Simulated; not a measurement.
Here is an unrelaxed guess for Hf2Si.

```xyz
6
Lattice="0.0000 3.7935 3.7935 3.7935 0.0000 3.7935 3.7935 3.7935 0.0000" Properties=species:S:1:pos:R:3 pbc="T T T"
Hf    0.9484    0.9484    0.9484
Hf    0.9484    2.8451    2.8451
Hf    2.8451    2.8451    0.9484
Hf    2.8451    0.9484    2.8451
Si    3.7935    3.7935    3.7935
Si    5.6902    5.6902    5.6902
```

Level of theory: DFT PBE, scalar-relativistic, plane waves, PAW. Settings: cutoff 420 eV, Γ-centred mesh 4×4×4 on the computed 6-atom cell, Gaussian smearing of 0.10 eV; no spin polarisation.

Formation energies are uncorrected and refer to the elements' standard structures at the same level.

Problem. What does a single point on this coarse mesh give?

Solution. The pressure is 14.2 GPa (it wants to expand), the largest force is 0.00 eV/Å (symmetry fixes the atoms), and the energy is +0.65 eV/atom against the elements. The shortest distance is 2.68 Å.

Problem. How much does it gain on relaxing, and where does it end?

Solution. Relaxing gains about 0.10 eV/atom (the start's value is from the coarse mesh, so the gain is rough) in 8 ionic steps and ends at +0.55 eV/atom on the finer mesh. The symmetry stays Fd-3m (No. 227). The end has the cubic Laves (C15) type. The volume per atom grows by 15.0 %, from 18.2 to 20.9 Å³. The shortest distance goes from 2.68 Å (Hf–Hf) to 2.81 Å (Hf–Hf). Conventional cell: a = 7.949 Å. Around Hf lie 6 Hf at 2.81 Å and 6 Si at 3.30 Å; Si has 12 Hf at 3.30 Å and 4 Si at 3.44 Å.

The last run used an 8×8×8 mesh for its 6-atom cell and Gaussian smearing of 0.10 eV. These runs have no spin–orbit coupling, which can matter for Hf. The relaxation can't lower the symmetry of the start. A structure relaxed within its symmetry needn't be a true minimum.

Wall times with 6 atoms in the input, where recorded: PBE single point, 3.4 s; PBE cell relaxation (2 runs), 16 to 68 s each. They ran on one thread of Arm Neoverse V2. Launch command: `dft run input.yaml --threads 1 --pin off --max-ram 2048MiB --backend cpu --events-out ev --progress --plain --runs-dir out`. The times give a sense of scale, and aren't a controlled comparison. The hosts were shared with other jobs. The program was a development build.
